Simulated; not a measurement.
Method: DFT PBE, scalar-relativistic, plane waves, PAW, and for the lanthanide a 4f-in-core norm-conserving potential. Cutoff 660 eV, Γ-centred meshes of about 0.25 Å⁻¹ or finer for metals and 0.3 Å⁻¹ for insulators (2π included), Gaussian smearing. No spin polarisation.

This relaxed NdBi2S3 cell comes from a structure search over trial cells.

```
CELL_PARAMETERS angstrom
-2.80858 2.80858 5.78125
2.80858 -2.80858 5.78125
2.80858 2.80858 -5.78125
ATOMIC_POSITIONS crystal
Nd 0.15206 0.15206 0.00000
Bi 0.85056 0.35056 0.50000
Bi 0.35056 0.85056 0.50000
S 0.62735 0.12735 0.50000
S 0.12735 0.62735 0.50000
S 0.90340 0.90340 0.00000
```

Wave vectors count in units of this cell's reciprocal vectors.

Question: Is this structure dynamically stable, and if not, what does it turn into?

Answer: No. The phonons on a 2×2×2 q mesh of the computed 6-atom cell go imaginary, to 45i cm⁻¹ at q = (0.00, 0.00, -0.50). (Phonon run: 8×8×8 k mesh, Gaussian smearing of 0.10 eV.) With atoms moved at random and symmetry off, it falls by 5 meV/atom into Amm2 (No. 38). Conventional cell: a = 7.993 Å, b = 7.969 Å, c = 11.556 Å. Nd on its first site is surrounded by 5 S at 2.81–2.82 Å; Nd on its second site has 5 S at 2.84–2.90 Å and 4 Bi at 3.47 Å; Bi has 1 S at 2.58 Å, 2 S at 2.87–2.91 Å, 1 S at 3.21 Å and 1 Nd at 3.47 Å; S on a site of symmetry 1 has 1 Bi at 2.58 Å, 2 Nd at 2.82–2.84 Å and 1 Bi at 3.21 Å; 2 more sites not described.

```cif
data_structure
_symmetry_space_group_name_H-M 'P 1'
_symmetry_Int_Tables_number 1
_cell_length_a 7.9929
_cell_length_b 7.0186
_cell_length_c 7.0186
_cell_angle_alpha 69.178
_cell_angle_beta 90.000
_cell_angle_gamma 90.000
_cell_volume 368.02
loop_
_atom_site_label
_atom_site_type_symbol
_atom_site_fract_x
_atom_site_fract_y
_atom_site_fract_z
_atom_site_occupancy
Nd1 Nd 0.00000 0.85284 0.85284 1
Nd2 Nd 0.50000 0.34863 0.34863 1
Bi1 Bi 0.72813 0.91697 0.38026 1
Bi2 Bi 0.27187 0.38026 0.91697 1
Bi3 Bi 0.72813 0.38026 0.91697 1
Bi4 Bi 0.27187 0.91697 0.38026 1
S1 S 0.75115 0.12108 0.62147 1
S2 S 0.24885 0.62147 0.12108 1
S3 S 0.75115 0.62147 0.12108 1
S4 S 0.24885 0.12108 0.62147 1
S5 S 0.00000 0.09615 0.09615 1
S6 S 0.50000 0.59919 0.59919 1
```

Spin–orbit coupling, which can matter for Bi, is left out. An odd number of valence electrons (the lanthanide is held trivalent, its 4f shell in the core) allows no gap without spin; another valence of the lanthanide, a larger cell or a magnetic state could open one. Phonons of metals hang on the k mesh and the smearing.

The lanthanide is trivalent by construction, without f bands, f moments or other valences.

Wall time of the runs, where recorded: PBE cell relaxation (2 runs, 6 to 12 atoms), 84 s to 7.9 min each on one thread; PBE phonon run, 19 min on 3 threads. They ran on AMD EPYC 9R45 (Zen 5). Launch command of the longest: `dft run input.yaml --threads 3 --pin off --max-ram 8448MiB --backend cpu --events-out ev --progress --plain --runs-dir out`. Each time covers all that its run computed. The hosts were shared, and the program was a development build.
